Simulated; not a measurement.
**Structures of KScBr: which is lowest?**

Plane-wave DFT with scalar-relativistic PAW potentials, cutoff 420 eV, Γ-centred meshes chosen by cell and gap, Gaussian smearing with energies taken to zero width. Every cell was relaxed (cell and atoms) in a run of its own, within the symmetry of its start. Functional: PBE.

Relaxed structures (starts from databases or built by putting these elements on another compound's sites):
A. P6_3/mmc, 6 atoms in the computed cell, a = 4.622 Å, c = 13.498 Å; sites (symmetry × multiplicity) K -3m. × 2, Sc -6m2 × 2, Br -6m2 × 2; start: built
B. P4/nmm, 6 atoms in the computed cell, a = 5.157 Å, c = 8.672 Å; sites (symmetry × multiplicity) K 4mm × 2, Sc 4mm × 2, Br -4m2 × 2; start: built

Task: Rank them by energy. Could pressure change the order?

Result:
```csv
structure,group,E − E(lowest) (meV/atom),V (Å³/atom),gap on mesh (eV)
A,P6_3/mmc,0.0,41.63,0.00
B,P4/nmm,143,38.44,0.00
```

A is lowest, 143 meV/atom under B. B is denser by 3.19 Å³/atom, so pressure favours it: ΔE/ΔV, with ΔE in eV and 1 eV/Å³ = 160.2 GPa, gives about 7 GPa for equal enthalpy if both cells were rigid, a rough figure since the two compress differently. Other structures may lie lower than all of these, and vibrations aren't counted.

Time and hardware: of two timed runs behind this (PBE cell relaxation; inputs of 6 atoms), the shorter took 2.7 min of wall time and the longer 3.8 min, on one thread of Arm Neoverse V1. Launch command: `dft run input.yaml --threads 1 --pin off --max-ram 2560MiB --backend cpu --events-out ev --progress --plain --runs-dir out`. The hosts were shared, so the times are rough. The program was a development build.
